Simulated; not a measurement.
An ordered 4-atom cell of NaSbSe2 on the rocksalt lattice (R-3m), relaxed with r2SCAN: space group R-3m (No. 166), trigonal; conventional cell a = 4.125 Å, c = 21.061 Å, 25.86 Å³ an atom. Na has 6 Se at 3.02 Å; Sb has 6 Se at 2.90 Å; Se has 3 Sb at 2.90 Å and 3 Na at 3.02 Å. One-shot G0W0@PBE on a 4×4×4 mesh (contour deformation, no spin-orbit coupling), from a PBE gap of 0.726 eV over the mesh points (the G0W0 gap is indirect on the mesh); the number N of bands summed and the screening cutoff rise together. Note: simulated data, non-magnetic, for a generated structure that need not be the stable one.

```tsv
N	cutoff (eV)	1000/N	G0W0 gap (eV)
196	80	5.102	1.172
417	140	2.398	1.236
```

**Question.** Lay a straight line in 1000/N through these rows.

**Answer.** The slope is -0.0237 eV per unit of 1000/N and the intercept 1.293 eV.

**Question.** Predict the gap at N = 742 (210 eV).

**Answer.** 1.293 + (-0.0237) × 1.348 = 1.261 eV; the run gives 1.259 eV, -0.002 eV from the line.

**Question.** With that run's result added, what limit do the last two rows suggest?

**Answer.** Their slope is (1.259 − 1.236)/(1.348 − 2.398) = -0.0219, which meets 1/N = 0 at 1.29 eV, against 1.293 eV from the first line. The two lines nearly agree; the k mesh isn't extrapolated.

No spin-orbit coupling is included; it can move band edges with weight on the heavy atoms by tenths of an eV.

Time and hardware: 3 timed runs behind this (inputs of 4 atoms) took 54 s to 11 min of wall time each, on 2 threads of AMD EPYC 9R45 (Zen 5). Launch command: `dft run input.yaml --threads 2 --pin off --max-ram 3686MiB --backend cpu --events-out ev --progress --plain --runs-dir out`. The hosts were shared, and the program was a development build.
